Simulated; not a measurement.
The calculation used DFT PBE, scalar-relativistic, plane waves, PAW. Settings: cutoff 420 eV, Γ-centred meshes spaced at most about 0.3 Å⁻¹, and about 0.25 Å⁻¹ or finer for metals (2π included), Gaussian smearing. No spin polarisation.

Temperature and zero-point effects are left out.

Question: Order these relaxed structures of Li3B by energy, lowest first, with the energy over the lowest of them.
1.

Space group P6_3/m (No. 176). a = 6.132 Å, b = 6.132 Å, c = 3.423 Å, α = 90.00°, β = 90.00°, γ = 120.00°
```json
{"atom": "Li", "site": "6h", "symmetry": "m..", "x": "0.3914", "y": "0.3091", "z": "0.2500"}
{"atom": "B", "site": "2c", "symmetry": "-6..", "x": "0.3333", "y": "0.6667", "z": "0.2500"}
```

2.

Space group Fm-3m (No. 225). a = 5.649 Å, b = 5.649 Å, c = 5.649 Å, α = 90.00°, β = 90.00°, γ = 90.00°
```csv
atom,site,symmetry,x,y,z
Li,8c,-43m,0.2500,0.2500,0.7500
Li,4b,m-3m,0.5000,0.0000,0.0000
B,4a,m-3m,0.0000,0.0000,0.0000
```

3.

Space group P2_1/m (No. 11). a = 6.385 Å, b = 3.070 Å, c = 6.492 Å, α = 90.00°, β = 115.76°, γ = 90.00°
| atom | site | symmetry | x | y | z |
| --- | --- | --- | --- | --- | --- |
| Li | 2e | m | 0.1116 | 0.7500 | 0.8524 |
| Li | 2e | m | 0.6616 | 0.2500 | 0.7481 |
| Li | 2e | m | 0.7477 | 0.7500 | 0.3829 |
| B | 2e | m | 0.5160 | 0.7500 | 0.9794 |

4.

Space group P6_3/mmc (No. 194). a = 5.179 Å, b = 5.179 Å, c = 4.097 Å, α = 90.00°, β = 90.00°, γ = 120.00°
```
atom  site  symmetry       x       y       z
  Li    6h       mm2  0.8194  0.6389  0.2500
   B    2c      -6m2  0.3333  0.6667  0.2500
```

Answer: 3 (0 meV/atom), 2 (400 meV/atom), 1 (430 meV/atom), 4 (445 meV/atom). Forms: cell 3 P2_1/m; cell 2 BiF3 (D0_3) type, Fm-3m; cell 1 P6_3/m; cell 4 Ni3Sn (D0_19) type, P6_3/mmc. Counting Li atoms around B (those within 1.25 times the shortest such distance or 1.15 times the sum of covalent radii; a plus sign parts nearer from farther groups): cell 3 has B 9; cell 2 has B 8+6; cell 1 has B 9; cell 4 has B 12. Cell 3 holds B–B chains (shortest 1.59 Å) (bonds between like non-metal atoms; other contacts aren't counted). Origin: cell 1, cell 2 and cell 4, invented; cell 3, invented, then shaken at random and relaxed again.

For metals, differences of a few meV/atom aren't resolved. Cells relaxed within their symmetry can be saddle points. Some structure types and database cells were kept out of the candidates from the start, so a known form may be missing.
